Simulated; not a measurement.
These are results of DFT PBE, scalar-relativistic, plane waves, PAW, not measurements. All cells share a 420 eV cutoff and Γ-centred k meshes spaced about 0.3 Å⁻¹ or finer (0.25 for metals, 2π included). Collinear spin in cells that started with moments and kept them past the coarse steps, no spin elsewhere.

These are static total energies at zero pressure. All come from trial cells, and lower structures may exist.

Problem. These unrelaxed guesses for CsMnI3 are each relaxed within their symmetry. Order them by the energy at which they end, lowest first.
A.

```
CELL_PARAMETERS angstrom
4.97994 0.00000 0.00000
-2.48997 4.31276 0.00000
0.00000 0.00000 18.11714
ATOMIC_POSITIONS crystal
Cs 0.00000 0.00000 0.50000
Cs 0.00000 0.00000 0.00000
Mn 0.33333 0.66667 0.75000
Mn 0.66667 0.33333 0.25000
I 0.00000 0.00000 0.75000
I 0.00000 0.00000 0.25000
I 0.66667 0.33333 0.41423
I 0.33333 0.66667 0.91423
I 0.66667 0.33333 0.08577
I 0.33333 0.66667 0.58577
```

B.

```
CELL_PARAMETERS angstrom
5.31119 0.00000 0.00000
0.00000 5.31119 0.00000
0.00000 0.00000 6.72839
ATOMIC_POSITIONS crystal
Cs 0.00000 0.00000 0.00000
Mn 0.50000 0.50000 0.66500
I 0.00000 0.50000 0.50000
I 0.50000 0.00000 0.50000
I 0.50000 0.50000 0.10760
```

Solution. B (ends in P4mm, 0 meV/atom), A (ends in P6_3/mmc, 63 meV/atom).

These runs have no spin–orbit coupling, which can matter for I. No Hubbard U is applied to the 3d shell of Mn. Another magnetic order may lie lower. Cells relaxed within their symmetry can be saddle points. The part of the Crystallography Open Database at hand lists CsMnI3 in space group No. 194, among them P6_3/mmc; no cell here was matched to those entries. Some candidate types were left out of the draw beforehand, so a known form may be missing.

Cost: 4 of the runs behind this (PBE cell relaxation; inputs of 5 to 10 atoms) needed 54 s to 17 min of wall time each, on one thread of Arm Neoverse V2. Launch command: `dft run input.yaml --threads 1 --pin off --max-ram 2560MiB --backend cpu --events-out ev --progress --plain --runs-dir out`. The hosts were shared with other jobs. The program was a development build.
